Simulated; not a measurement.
TlCl: stable or not

The cell was found from a structure generator's guess, not taken from experiment.

Method: DFT PBE+D3(BJ), scalar-relativistic, plane waves, PAW. Cutoff 420 eV, Γ-centred 6×6×6 mesh (2-atom cell), Gaussian smearing of 0.02 eV, no spin polarisation.

```xyz
2
Lattice="0.0000 3.3635 3.3635 3.3635 0.0000 3.3635 3.3635 3.3635 0.0000" Properties=species:S:1:pos:R:3 pbc="T T T"
Tl    0.0000    0.0000    0.0000
Cl    3.3635    3.3635    3.3635
```

Energies over the elements count from the elements' standard structures at the same level (Cl₂ as a molecule), with no fitted energy shifts.

Question: These tests were run: energy against the elements; phonons at Γ. What do they show?

Answer:

| test | result |
| --- | --- |
| energy against the elements | −1.137 eV/atom |
| phonons at Γ | lowest optical mode 26 cm⁻¹ |

It fails none of these tests. Whether a mixture of other phases lies lower isn't tested here. Phonons away from Γ weren't computed.

Spin–orbit coupling, which can matter for Tl, is left out. The run for the phonons used an 8×8×8 k mesh.

Wall-clock times, where recorded: PBE+D3(BJ) single point (2 atoms), 1.4 s; PBE+D3(BJ) cell relaxation (2 atoms), 16 s; PBE+D3(BJ) phonon run, 2.8 min. They ran on one thread of Arm Neoverse V1. The times give a sense of scale, and aren't a controlled comparison. The hosts were shared, so the times are rough. The program was a development build.
